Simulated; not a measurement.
Theory: DFT PBE, scalar-relativistic, plane waves, PAW. Settings: cutoff 420 eV, Γ-centred meshes spaced at most about 0.3 Å⁻¹, and about 0.25 Å⁻¹ or finer for metals (2π included), Gaussian smearing. Spin is collinear in cells that carry moments; the others ran without spin or lost their moments.

Temperature and zero-point effects are left out.

Two relaxed structures of Ca2TaO2:

A. (no moments)

Space group Pmmm (No. 47). a = 3.918 Å, b = 4.036 Å, c = 8.583 Å, α = 90.00°, β = 90.00°, γ = 90.00°
```csv
atom,site,symmetry,x,y,z
Ca,2q,mm2,0.0000,0.0000,0.2147
Ta,1g,mmm,0.0000,0.5000,0.5000
O,1c,mmm,0.0000,0.0000,0.5000
O,1h,mmm,0.5000,0.5000,0.5000
```

B. (parallel moments up to 0.6 μB)

Space group P4/mbm (No. 127). a = 6.631 Å, b = 6.631 Å, c = 3.290 Å, α = 90.00°, β = 90.00°, γ = 90.00°
```tsv
atom	site	symmetry	x	y	z
Ca	4h	m.2m	0.1525	0.6525	0.5000
Ta	2a	4/m..	0.0000	0.0000	0.0000
O	4g	m.2m	0.3315	0.8315	0.0000
```

Question: Which would you expect to be lower, and how large is the difference?

Answer: A is lower, by 170 meV/atom. A has space group Pmmm (No. 47), 27.1 Å³/atom and no gap on its mesh; B has space group P4/mbm (No. 127), 14.5 Å³/atom and no gap. Counting O atoms around Ca and Ta (those within 1.25 times the shortest such distance or 1.15 times the sum of covalent radii, 1.27 where that leaves under three; a plus sign parts nearer from farther groups), A has Ca 1, Ta 4 and B has Ca 2+4, Ta 4. Their magnetic states differ too. The lower one is the more open, so pressure narrows the difference. Both come from invented guesses. The lowest form computed isn't among them: it has space group I4/mmm (No. 139), 19.3 Å³/atom and lies 0.36 eV/atom below the best shown.

These runs have no spin–orbit coupling, which can matter for Ta. In Pmmm an odd number of electrons in the primitive cell allows no gap without spin; a larger cell or a magnetic state could open one. A magnetic state wasn't ruled out in cells without spin, among them Pmmm. Another magnetic order may lie lower. Cells relaxed within their symmetry can be saddle points. Some candidate types were left out of the draw beforehand, so a known form may be missing.
